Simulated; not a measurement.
## Relaxing rhodium (omega (AlB2-type))

Method: DFT, BLYP, plane waves (420 eV) with PAW, scalar-relativistic. The PAW files were generated under PBE, with cores re-solved for the functional.

k-point mesh 9×9×12, Fermi-Dirac smearing 0.1 eV, no spin polarisation. Cell and atoms relax.

Starting structure:

```yaml
crystal:
  lattice:
    - [4.2673781655, 0.0, 0.0]
    - [-2.1336890828, 3.6956578989, 0.0]
    - [0.0, 0.0, 2.6159028155]
  atoms:
    - { symbol: Rh, position: [0.0, 0.0, 0.0] }
    - { symbol: Rh, position: [0.3333333333, 0.6666666667, 0.5] }
    - { symbol: Rh, position: [0.6666666667, 0.3333333333, 0.5] }
hamiltonian:
  xc: blyp
  pseudopotentials:
    kind: paw
    paw:
      Rh: "pseudopotentials/Rh.paw"
basis:
  ecutwfc: 420
  fft_grid_basis: typed
kpoints:
  mp_grid: { grid: [9, 9, 12], shift: [0, 0, 0] }
magnetization:
  spin_polarized: false
scf:
  occupations: { method: fermi_dirac, width: 0.1 }
relax:
  max_steps: 60
  f_tol: 0.01
  cell: {}
```

Task: The pressure at the start is 27.4 GPa. By how much does the volume change?

Result: From 13.75 to 15.28 Å³ per atom, 11.1 %. The final cell has a = 4.417 Å, c = 2.713 Å (c/a = 0.614).

Task: How much energy does the relaxation gain?

Result: 117.4 meV per atom.

Path of the relaxation (the plane waves are chosen anew near the end, which can shift the energy a little):

| step | E − E(final) (meV/atom) | V (Å³/atom) | P (GPa) | max force (eV/Å) |
| --- | --- | --- | --- | --- |
| 0 | 117.36 | 13.752 | 27.44 | 0.000 |
| 1 | 10.86 | 15.767 | -5.88 | 0.000 |
| 2 | 1.66 | 15.370 | -1.24 | 0.000 |
| 3 | 1.22 | 15.267 | 0.08 | 0.000 |
| 4 | 1.23 | 15.273 | 0.00 | 0.000 |
| 5 | 0.00 | 15.273 | 0.09 | 0.000 |
| 6 | 0.00 | 15.280 | 0.00 | 0.000 |
| 7 | 0.00 | 15.280 | 0.00 | 0.000 |

The BLYP relaxation behind this (3 atoms in its input) took 10 s of wall time on 2 threads (processor not recorded). The program was a development build.
